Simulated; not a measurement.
All numbers below come from DFT PBE, scalar-relativistic, plane waves, PAW. Settings: cutoff 420 eV, Γ-centred meshes spaced at most about 0.3 Å⁻¹, and about 0.25 Å⁻¹ or finer for metals (2π included), Gaussian smearing. No spin polarisation.

Each guess is relaxed in cell and atoms at zero pressure, on a coarse mesh first where it starts far from rest and then on a converged one. The steps can't lower the symmetry of the start, but it can rise. Energies are static (0 K, no zero-point motion).

Two unrelaxed guesses for Ge2Sb3Se:

A.

```yaml
crystal:
  lattice:
    - [4.31965, 0.00000, 0.00000]
    - [0.00000, 4.31965, 0.00000]
    - [0.00000, 0.00000, 8.08429]
  atoms:
    - { symbol: Ge, position: [0.00000, 0.50000, 0.50000] }
    - { symbol: Ge, position: [0.50000, 0.00000, 0.50000] }
    - { symbol: Sb, position: [0.50000, 0.50000, 0.50000] }
    - { symbol: Sb, position: [0.00000, 0.50000, 0.00000] }
    - { symbol: Sb, position: [0.50000, 0.00000, 0.00000] }
    - { symbol: Se, position: [0.50000, 0.50000, 0.00000] }
```

B.

```yaml
crystal:
  lattice:
    - [3.91801, 0.00000, 0.00000]
    - [0.00000, 3.91801, 0.00000]
    - [0.00000, 0.00000, 8.78752]
  atoms:
    - { symbol: Ge, position: [0.50000, 0.00000, 0.73448] }
    - { symbol: Ge, position: [0.00000, 0.50000, 0.26552] }
    - { symbol: Sb, position: [0.50000, 0.00000, 0.38616] }
    - { symbol: Sb, position: [0.00000, 0.50000, 0.61384] }
    - { symbol: Sb, position: [0.00000, 0.00000, 0.00000] }
    - { symbol: Se, position: [0.50000, 0.50000, 0.00000] }
```

Question: Where do they end, and which end is lower?

Answer: B ends lower, by 229 meV/atom. A: P4/mmm at 25.1 Å³/atom → P4/mmm at 31.8 Å³/atom; B: P-4m2 at 22.5 Å³/atom → P-4m2 at 25.8 Å³/atom. Counting Ge or Sb atoms around Se (for each partner element, those within 1.25 times its shortest distance or 1.15 times the sum of covalent radii, where it is the nearest in units of that sum or under 1.3), the end of A has Se 6 and the end of B has Se 4. End of A. Conventional cell: a = 5.811 Å, c = 5.651 Å. Ge has 4 Sb at 2.83–2.91 Å; Sb on a site of symmetry 4/mmm is surrounded by 2 Se at 2.83 Å and 4 Ge at 2.91 Å; Se has 6 Sb at 2.83–2.91 Å; 1 more site not described. End of B. Conventional cell: a = 4.028 Å, c = 9.552 Å. Around Ge lie 5 Sb at 2.91–2.95 Å; around Sb on a site of symmetry 2mm lie 5 Ge at 2.91–2.95 Å; around Se lie 4 Sb at 2.85 Å; 1 more site not described.

Ends held by symmetry can be saddle points. Even the lowest of the cells shown lies +0.20 eV/atom against the elements. No dispersion correction is applied, so the spacing and binding between layers, chains or molecules are poorly described (P-4m2), and this can change margins and order among such cells. Spin–orbit coupling, which can matter for Sb, is left out. Some structure types and database cells were kept out of the candidates from the start, so a known form may be missing.
